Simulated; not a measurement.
# Structure optimisation: niobium, hcp

All numbers below come from DFT, revPBE, plane waves (420 eV) with PAW, scalar-relativistic. (PAW data from PBE, frozen cores regenerated.)

k-point mesh 12×12×7, Fermi-Dirac smearing 0.1 eV, no spin polarisation. Cell and atoms relax.

Starting structure:

```
Nb
1.0
     2.94032    0.00000    0.00000
    -1.47016    2.54639    0.00000
     0.00000    0.00000    4.80154
Nb
2
Cartesian
  0.0000 1.6976 1.2004
  1.4702 0.8488 3.6012
```

**Question.** The pressure at the start is 8.8 GPa. By how much does the volume change?

**Answer.** From 17.98 to 18.93 Å³ per atom, 5.3 %. The final cell has a = 2.882 Å, c = 5.264 Å (c/a = 1.826).

**Question.** How much energy does the relaxation gain?

**Answer.** 79.1 meV per atom.

Timing: the revPBE relaxation behind this (2 atoms in its input) needed 11 s of wall time on 2 threads (processor not recorded). The program was a development build.
